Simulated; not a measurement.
Level of theory: DFT PBE, scalar-relativistic, plane waves, PAW. Cutoff 420 eV, Γ-centred meshes of about 0.25 Å⁻¹ or finer for metals and 0.3 Å⁻¹ for insulators (2π included), Gaussian smearing. Collinear spin where magnetic atoms keep a moment.

Structures of HfTi₂S₅, relaxed with PBE:

A. (no moments)

```
Hf Ti S
1.0
     3.55168    0.00000    0.00000
    -1.77584    3.07585    0.00000
     0.00000    0.00000   16.24823
Hf Ti S
1 2 5
Direct
  0.00000 0.00000 0.50000
  0.33333 0.66667 0.08854
  0.66667 0.33333 0.91146
  0.33333 0.66667 0.40823
  0.66667 0.33333 0.59177
  0.66667 0.33333 0.17016
  0.33333 0.66667 0.82985
  0.00000 0.00000 0.00000
```

B. (no moments)

```
Hf Ti S
1.0
     4.34790    0.00000    0.00000
     0.00000    4.34790    0.00000
     0.00000    0.00000    6.62373
Hf Ti S
1 2 5
Direct
  0.50000 0.50000 0.50000
  0.00000 0.00000 0.00000
  0.50000 0.50000 0.00000
  0.00000 0.50000 0.78885
  0.50000 0.00000 0.78885
  0.00000 0.50000 0.21115
  0.50000 0.00000 0.21115
  0.00000 0.00000 0.50000
```

C. (no moments)

```
Hf Ti S
1.0
     3.52499    0.00000    0.00000
    -1.76250    3.05274    0.00000
     0.00000    0.00000   16.02120
Hf Ti S
1 2 5
Direct
  0.00000 0.00000 0.90867
  0.33333 0.66667 0.49802
  0.66667 0.33333 0.09541
  0.66667 0.33333 0.41241
  0.00000 0.00000 0.58403
  0.00000 0.00000 0.17888
  0.66667 0.33333 0.81611
  0.33333 0.66667 0.00646
```

With PBE the energies per atom relative to A are: B +590 meV, C +64 meV.

Question: Does r2SCAN, as single points on these cells at 500 eV, keep the order?

Answer: The order stays A < C < B.

| cell | group | coarse PBE screen (meV/atom, to 10) | PBE, fine mesh (meV/atom) | r2SCAN at the PBE cell (meV/atom) | r2SCAN pressure (GPa) | gap PBE (eV) | gap r2SCAN (eV) |
| --- | --- | --- | --- | --- | --- | --- | --- |
| A | P-3m1 | 0 | 0 | 0 | -0.9 | 0.00 | 0.00 |
| B | P4/mmm | 630 | 590 | 684 | -0.3 | 0.00 | 0.00 |
| C | P3m1 | 60 | 64 | 69 | -1.0 | 0.00 | 0.00 |

Energies count from A, gaps are read on the mesh, and pressure is positive in compression.

No dispersion correction is applied, so the spacing and binding between layers, chains or molecules are poorly described (P-3m1, P3m1), and this can change margins and order among such cells. Spin–orbit coupling, which can matter for Hf, is left out. Trial moments fell under 0.15 μB along the way in P-3m1 and P3m1; another start might hold them. A has imaginary phonons (to 80i cm⁻¹), so it is a saddle point at this level. A kick in its own cell came back all the same. With atoms moved at random, C came back. B had no clear such test and can be a saddle point.

Wall-clock times, where recorded: r2SCAN single point (3 runs, 8 atoms), 30 to 52 s each on one thread; PBE cell relaxation (5 runs, 8 atoms), 32 s to 3 min each on one thread; PBE phonon run, 8.9 min on 3 threads. They ran on Intel Xeon Platinum 8488C (Sapphire Rapids). Launch command of the longest: `dft run input.yaml --threads 3 --pin off --max-ram 7680MiB --backend cpu --events-out ev --progress --plain --runs-dir out`. Each time covers all that its run computed. The hosts were shared, so the times are rough. The program was a development build.
